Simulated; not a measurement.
# Energy ranking of Lu2Sc3N structures

Level of theory: DFT PBE, scalar-relativistic, plane waves, PAW. Settings: cutoff 420 eV, Γ-centred meshes spaced at most about 0.3 Å⁻¹, and about 0.25 Å⁻¹ or finer for metals (2π included), Gaussian smearing. No spin polarisation.

Energies over the elements count from the elements' standard structures at the same level (N₂ as a molecule), with no fitted energy shifts.

These are static total energies at zero pressure. The comparison covers the computed candidates alone.

Invented guesses were relaxed alike, and ends that match in structure were merged. ΔE counts from the first row. Coordination counts Lu or Sc atoms around N (for each partner element, those within 1.25 times its shortest distance or 1.15 times the sum of covalent radii, where it is the nearest in units of that sum or under 1.3; a plus sign parts groups by distance over the sum of covalent radii; the shortest distance is added where it exceeds 1.18 times the sum of covalent radii). The ends were matched against large subsets of the Crystallography Open Database and the Materials Project, so a missing match doesn't prove that a structure is unreported.

| # | reached from | type and space group | atoms | Å³/atom | coordination | ΔE (meV/atom) | gap on mesh (eV) | in databases |
| --- | --- | --- | --- | --- | --- | --- | --- | --- |
| 1 | Ce2NiGe3 type (P-6m2) | P-6m2 (No. 187) | 6 | 22.2 | N 3+6 | 0 | 0.00 | no match |
| 2 | random cell | P6/mmm (No. 191) | 6 | 22.1 | N 8 | 275 | 0.00 | no match |
| 3 | SmAl3Pd2 type (P6/mmm) | P6/mmm (No. 191) | 6 | 26.8 | N 6 from 3.3 Å | 833 | 0.00 | no match |

The lowest: Space group P-6m2 (No. 187), hexagonal, a = 4.010 Å, c = 9.553 Å. Lu has 9 Sc at 3.30–3.35 Å, 3 N at 3.35 Å and 6 Lu at 4.01 Å; around Sc on its first site lie 3 Sc at 2.32 Å and 6 Lu at 3.30 Å; Sc on its second site has 3 N at 2.32 Å and 6 Lu at 3.35 Å; Sc on its third site is surrounded by 3 Sc at 2.32 Å and 6 Lu at 3.30 Å; around N lie 3 Sc at 2.32 Å and 6 Lu at 3.35 Å. Its energy over the elements is +0.49 eV/atom. It can't be a ground state, since the elements alone are lower. An observed structure of this formula, if there is one, may be missing.

```yaml
crystal:
  lattice:
    - [4.01015, 0.00000, 0.00000]
    - [-2.00508, 3.47289, 0.00000]
    - [0.00000, 0.00000, 9.55266]
  atoms:
    - { symbol: Lu, position: [0.66667, 0.33333, 0.25375] }
    - { symbol: Lu, position: [0.66667, 0.33333, 0.74625] }
    - { symbol: Sc, position: [0.00000, 0.00000, 0.50000] }
    - { symbol: Sc, position: [0.33333, 0.66667, 0.00000] }
    - { symbol: Sc, position: [0.33333, 0.66667, 0.50000] }
    - { symbol: N, position: [0.00000, 0.00000, 0.00000] }
```

The second: Space group P6/mmm (No. 191), hexagonal, a = 5.155 Å, c = 5.751 Å. Lu has 2 Sc at 2.88 Å, 3 Lu at 2.98 Å and 3 N at 2.98 Å; around Sc on a site of symmetry -6m2 lie 2 Lu at 2.88 Å and 6 Sc at 2.98 Å; Sc on a site of symmetry 6/mmm is surrounded by 2 N at 2.88 Å and 6 Sc at 2.98 Å; N has 2 Sc at 2.88 Å and 6 Lu at 2.98 Å. Counting Lu or Sc atoms around N, the first has N 3+6 and the second has N 8. Cells relaxed within their symmetry can be saddle points. Some structure types and database cells were kept out of the candidates from the start, so a known form may be missing.
